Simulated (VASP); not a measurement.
# Sc: kinetic-energy density

Sc, P6_3/mmc (no. 194), 2 atoms in the cell. PBE; PAW potentials Sc_sv (PBE set).

## Input

INCAR:
```
SYSTEM = Sc
ALGO     = Normal         ! electronic algorithm
EDIFF    = 1E-7           ! SCF threshold, eV
ENCUT    = 520            ! plane-wave cutoff, eV
ISIF     = 2              ! what is computed and relaxed
ISMEAR   = 1              ! smearing method
LASPH    = .TRUE.         ! aspherical terms in the spheres
LCHARG   = .TRUE.         ! write CHGCAR
LREAL    = .FALSE.        ! projectors in reciprocal space
LTAU     = .TRUE.       
LWAVE    = .FALSE.        ! write WAVECAR
NELM     = 100            ! most SCF steps
PREC     = Accurate       ! precision mode
SIGMA    = 0.1            ! smearing width, eV
```

KPOINTS:
```
k-points
0
Gamma
  8 8 4
```

POSCAR:
```
Sc
1.0
    3.3090000000      0.0000000000      0.0000000000
   -1.6545000000      2.8656780611      0.0000000000
    0.0000000000      0.0000000000      5.2733000000
Sc
2
Direct
    0.6666666667      0.3333333333      0.7500000000
    0.3333333333      0.6666666667      0.2500000000
```

Commands:
```
cat potpaw_PBE.64/Sc_sv/POTCAR > POTCAR
mpirun -np 1 vasp_std > vasp.out
```

## Result

- Kinetic energy of the pseudo orbitals (eV): 409.12

VASP 6.6.1 took 18 s on 1 core (Intel Xeon Platinum 8488C (Sapphire Rapids)), a shared host.
